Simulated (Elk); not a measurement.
# Hf (bcc type) with the speed of light scaled

```
Hf
1.0
    -1.73331    1.73331    1.73331
     1.73331   -1.73331    1.73331
     1.73331    1.73331   -1.73331
Hf
1
Direct
  0.00000 0.00000 0.00000
```

This is a prototype cell at a chosen volume, and whether it is the ground state is a separate question.

All numbers are LDA results (scalar-relativistic) from Elk 11.2.3 (with local patches), with a Γ-centred 16×16×16 k mesh, Fermi–Dirac smearing of 0.082 eV, R·Kmax = 7.5, lmax = 8, sphere radii Hf 2.60 bohr, no spin polarisation. Methods: all-electron APW+lo with Dirac cores.

Spin–orbit coupling is left out of the bands (the Dirac cores keep it), which matters for the heavy atoms. Elk's basis wasn't converged run by run.

The speed of light is multiplied by the factor in the first column at a fixed cell: 100 is the non-relativistic limit, and factors under 1 make relativity stronger than in nature. Core levels are depths below the Fermi level (valence top where gapped); d and s states are counted within 12 eV under the Fermi level.

| c/c0 | N(EF), interpolated DOS (states/eV/atom) | Hf 4s (eV) | Hf 4p splitting (eV) | centre of filled d (eV) | filled s in the sphere (e) | sphere electrons − Z, Hf |
| --- | --- | --- | --- | --- | --- | --- |
| 0.75 | ? | 593.8 | 128.05 | -1.32 | 0.50 | -1.954 |
| 0.85 | 1.75 | 544.6 | 89.37 | -1.29 | 0.42 | -1.944 |
| 1 | 1.64 | 504.7 | 58.61 | ? | 0.37 | ? |
| 3 | 1.31 | 432.8 | 5.35 | -1.26 | 0.27 | -1.871 |
| 100 | 1.26 | 425.3 | 0.00 | -1.26 | 0.26 | -1.862 |

What belongs in the row "0.75", column "N(EF), interpolated DOS (states/eV/atom)"?

1.85.

Give the missing entry: row "1", column "centre of filled d (eV)".

-1.27.

Give the missing entry: row "1", column "sphere electrons − Z, Hf".

-1.927.

Timing: 5 timed runs behind this needed 28 to 36 s of wall time each (median 30 s), on one thread of Arm Neoverse V1. Launch command: `OMP_NUM_THREADS=1 elk`. The hosts were shared with other jobs, which can slow a run.
